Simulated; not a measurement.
## A trial form of Mg₃CdSe₄

All numbers below come from DFT PBE, scalar-relativistic, plane waves, PAW. Cutoff 420 eV, Gaussian smearing, Γ-centred meshes. Cell and atoms relax first on a coarse mesh, the cell is then made exact in the group found at 0.06 to 0.08 Å, and last on a converged mesh; the steps can't lower the symmetry of their start. No spin polarisation.

The cell of Mg₃CdSe₄ is invented: species swapped into a database cell of MgZn3S4 (P-43m, No. 215), with Cd on the Mg sites, Mg on the Zn sites and Se on the S sites. Lengths were set from tabulated atomic sizes, so they are only a guess.

```
CELL_PARAMETERS angstrom
5.81240 0.00000 0.00000
0.00000 5.81240 0.00000
0.00000 0.00000 5.81240
ATOMIC_POSITIONS crystal
Mg 0.00000 0.00000 0.50000
Mg 0.00000 0.50000 0.00000
Mg 0.50000 0.00000 0.00000
Cd 0.50000 0.50000 0.50000
Se 0.75633 0.75633 0.24367
Se 0.75633 0.24367 0.75633
Se 0.24367 0.75633 0.75633
Se 0.24367 0.24367 0.24367
```

Energies over the elements count from the elements' standard structures at the same level, with no fitted energy shifts.

Q: Describe the relaxed structure.

A: The symmetry stays P-43m (No. 215). The volume per atom grows by 12.4 %, from 24.5 to 27.6 Å³. The shortest distance goes from 2.50 Å (Mg–Se) to 2.60 Å (Mg–Se). Conventional cell: a = 6.043 Å. Mg has 4 Se at 2.60 Å; Cd is surrounded by 4 Se at 2.68 Å; Se has 3 Mg at 2.60 Å and 1 Cd at 2.68 Å.

Space group P-43m (No. 215). a = 6.043 Å, b = 6.043 Å, c = 6.043 Å, α = 90.00°, β = 90.00°, γ = 90.00°
```
atom  site  symmetry       x       y       z
  Mg    3d     -42.m  0.0000  0.0000  0.5000
  Cd    1b      -43m  0.5000  0.5000  0.5000
  Se    4e       .3m  0.7558  0.7558  0.2442
```

Q: How does it come out in energy, and is it a metal?

A: The energy over the elements is −1.099 eV/atom and the gap on the 6×6×6 mesh of the 8-atom cell is 1.93 eV.

Whether it is stable depends on the other phases of the system, which aren't compared here.

The last run used Gaussian smearing of 0.02 eV. Kohn–Sham gaps at this level usually fall short of measured ones. The reference form of Se is held partly by dispersion forces, which this level lacks. A later test with randomly moved atoms came back to the same energy, though modes that don't fit the test's cell weren't probed.

Run times: of two of the runs behind this (PBE cell relaxation; inputs of 8 atoms), the shorter took 8.6 s of wall time and the longer 44 s, on one thread of Intel Xeon Platinum 8559C (Emerald Rapids). Launch command: `dft run input.yaml --threads 1 --pin off --max-ram 2560MiB --backend cpu --events-out ev --progress --plain --runs-dir out`. The hosts were shared, so the times are rough. The program was a development build.
